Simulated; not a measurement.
Is this Ti2SnO6 structure a true minimum?

The cell was found from a structure generator's guess, not taken from experiment.

Method: DFT PBE, scalar-relativistic, plane waves, PAW. Settings: cutoff 420 eV, Γ-centred mesh 6×6×4 on the computed 9-atom cell, Gaussian smearing of 0.02 eV; no spin polarisation.

The cell below (9 atoms, space group C2 (No. 5)) is relaxed within its symmetry.

```yaml
crystal:
  lattice:
    - [5.02335, -2.83146, -0.00911]
    - [5.02335, 2.83146, -0.00911]
    - [-0.05818, 0.00000, 6.28650]
  atoms:
    - { symbol: Ti, position: [0.46947, 0.99918, 0.16350] }
    - { symbol: Ti, position: [0.00082, 0.53053, 0.83650] }
    - { symbol: Sn, position: [0.52701, 0.47299, 0.50000] }
    - { symbol: O, position: [0.16259, 0.26967, 0.04077] }
    - { symbol: O, position: [0.58687, 0.13668, 0.37036] }
    - { symbol: O, position: [0.25187, 0.59229, 0.72173] }
    - { symbol: O, position: [0.86332, 0.41313, 0.62964] }
    - { symbol: O, position: [0.40771, 0.74813, 0.27827] }
    - { symbol: O, position: [0.73033, 0.83741, 0.95923] }
```

For the test it was strained at random (σ = 1.5 % a component), the atoms were moved at random (σ = 0.05 Å), and all was relaxed again on a coarse 4×4×2 mesh (in the run’s order of axes) with 0.10 eV smearing, with no symmetry imposed.

Task: Does it come back?

Result: It returns, within 1 meV/atom of the unmoved cell on that mesh and with the same symmetry when read at 0.1 Å. No instability shows in this cell; modes of other wave vectors, which need another repeat, aren't tested.

Wall time of the runs with 9 atoms in the input, where recorded: PBE single point, 2.9 s; PBE cell relaxation (2 runs), 42 to 49 s each. They ran on 4 threads of Arm Neoverse V1. Launch command: `dft run input.yaml --threads 4 --pin off --max-ram 8192MiB --backend cpu --events-out ev --progress --plain --runs-dir out`. Each time covers all that its run computed. The hosts were shared with other jobs. The program was a development build.
